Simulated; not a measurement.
Level of theory: DFT PBE, scalar-relativistic, plane waves, PAW. All cells share a 420 eV cutoff and Γ-centred k meshes spaced about 0.3 Å⁻¹ or finer (0.25 for metals, 2π included). No spin polarisation.

These are static total energies at zero pressure.

Two forms of In4PtSe were relaxed alike.

A. Space group P-6m2 (No. 187), hexagonal, a = 3.867 Å, c = 11.921 Å. In on its first site is surrounded by 3 Pt at 2.76 Å and 4 In at 3.26–3.30 Å; In on its second site is surrounded by 3 Se at 2.93 Å, 3 In at 3.30 Å and 7 In at 3.80–3.87 Å; Pt has 6 In at 2.76 Å; around Se lie 6 In at 2.93 Å.

B. Space group P-3m1 (No. 164), trigonal, a = 4.013 Å, c = 11.291 Å. In on its first site is surrounded by 3 Pt at 2.74 Å and 3 In at 3.31 Å; around In on its second site lie 3 Se at 2.95 Å and 3 In at 3.31 Å; Pt is surrounded by 6 In at 2.74 Å; Se is surrounded by 6 In at 2.95 Å.

Task: Which is lower in energy, and by how much?

Result: B is lower, by 24 meV/atom. A has space group P-6m2 (No. 187), 25.7 Å³/atom and no gap on its mesh; B has space group P-3m1 (No. 164), 26.2 Å³/atom and no gap. Both come from trial cells of a structure search.

The k mesh leaves some 4 meV/atom of noise in the energy of each metallic cell. Spin–orbit coupling, which can matter for Pt, is left out. Trial moments fell under 0.15 μB along the way in P-6m2 and P-3m1; another start might hold them. Cells relaxed within their symmetry can be saddle points.

Wall times with 6 atoms in the input, where recorded: PBE single point (4 runs), 29 to 42 s each; PBE cell relaxation (2 runs), 2.4 to 4.1 min each. They ran on one thread of Intel Xeon Platinum 8259CL (Skylake/Cascade Lake). Launch command: `dft run input.yaml --threads 1 --pin off --max-ram 2560MiB --backend cpu --events-out ev --progress --plain --runs-dir out`. Each time covers all that its run computed. The hosts were shared, and the program was a development build.
